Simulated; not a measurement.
Theory: DFT PBE, scalar-relativistic, plane waves, PAW. All cells share a 420 eV cutoff and Γ-centred k meshes spaced at most about 0.3 Å⁻¹ (about 0.25 or finer for metals, 2π included). No spin polarisation.

Temperature and zero-point effects are left out.

Two forms of ZrH4 were relaxed alike.

1.

```
CELL_PARAMETERS angstrom
1.93821 -5.54823 0.00000
1.93821 5.54823 0.00000
0.00000 0.00000 3.46210
ATOMIC_POSITIONS crystal
Zr 0.14405 0.85595 0.23561
Zr 0.85595 0.14405 0.73561
H 0.58990 0.41010 0.24833
H 0.95713 0.04287 0.25598
H 0.45017 0.05390 0.75618
H 0.94610 0.54983 0.75618
H 0.05390 0.45017 0.25618
H 0.54983 0.94610 0.25618
H 0.04287 0.95713 0.75598
H 0.41010 0.58990 0.74833
```

2.

```
CELL_PARAMETERS angstrom
1.95857 1.13078 2.54909
-1.95857 1.13078 2.54909
0.00000 -2.26156 2.54909
ATOMIC_POSITIONS crystal
Zr 0.21196 0.21196 0.21196
H 0.95878 0.95878 0.95878
H 0.59910 0.10105 0.59910
H 0.10105 0.59910 0.59910
H 0.59910 0.59910 0.10105
```

Question: Which would you expect to be lower, and how large is the difference?

Answer: Cell 1 is lower, by 102 meV/atom. Cell 1 has space group Cmc2_1 (No. 36), 7.4 Å³/atom and no gap on its mesh; cell 2 has space group R3m (No. 160), 6.8 Å³/atom and a gap of 0.03 eV. Counting H atoms around Zr (those within 1.25 times the shortest such distance or 1.15 times the sum of covalent radii; a plus sign parts nearer from farther groups), cell 1 has Zr 11 and cell 2 has Zr 10+3. The lower one is the more open, so pressure narrows the difference. In cell 1, Zr is surrounded by 11 H at 2.00–2.14 Å; around H on a site of symmetry m lie 2 Zr at 2.03 Å and 14 H at 2.30–2.67 Å; H on a second site of symmetry m has 4 H at 1.98 Å, 3 Zr at 2.00–2.12 Å, 2 H at 2.43 Å and 4 H at 2.63–2.67 Å; 1 more site not described. In cell 2, Zr has 10 H at 1.94–2.14 Å and 3 H at 2.34 Å; H on a site of symmetry 3m has 3 H at 1.86 Å, 1 Zr at 1.94 Å, 6 H at 2.24 Å and 3 Zr at 2.34 Å; around H on a site of symmetry m lie 5 H at 1.86–1.97 Å, 3 Zr at 2.03–2.14 Å and 2 H at 2.24 Å. Origin: cell 1, invented, then shaken at random and relaxed again; cell 2, invented.

With hydrogen, zero-point motion can shift such differences by 10 meV/atom or more. Cells relaxed within their symmetry can be saddle points.
